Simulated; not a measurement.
Level of theory: DFT, r²SCAN, scalar-relativistic, no spin polarisation; plane waves to 500 eV with PAW datasets, Γ-centred 4×8×6 mesh, 0.05 eV Gaussian smearing. The datasets are the program's generated set soft_2.

A compound XSi has these computed properties.

| Property | Result |
| --- | --- |
| Space group | Pnma (No. 62) |
| Conventional cell | a = 8.494 Å, b = 4.010 Å, c = 6.074 Å, α = 90.00°, β = 90.00°, γ = 90.00° |
| Volume | 25.86 Å³/atom |
| Band gap | zero (metallic) |
| Density of states at the Fermi level | 0.84 states/(eV·atom) |
| Bader charges | X 1.22; Si -1.22 e |
| f electrons (orthogonalised atomic orbitals) | X 0.14 |
| Formation energy from the elements (0 K, uncorrected) | -0.79 eV/atom |
| Bulk modulus (Birch–Murnaghan) | 71 GPa |
| Pressure derivative B0′ | 4.1 |

Sites: X on 4c, Si on 4c.

Question: Which element is X?
A. Ba
B. Pr
C. La
D. Cs

Answer: C. X is La, so the compound is LaSi.

The start was a prototype's sites filled with these elements; the Crystallography Open Database holds the compound in this structure.

Spin–orbit coupling, which matters for such heavy elements, is left out.

Wall-clock times with 8 atoms in the input, where recorded: r2SCAN fixed-volume relaxation (5 runs), 15 to 20 s each; r2SCAN single point, 31 s. They ran on 4 threads of AMD EPYC 9R45 (Zen 5). Each time covers all that its run computed. The hosts were shared, and the program was a development build.
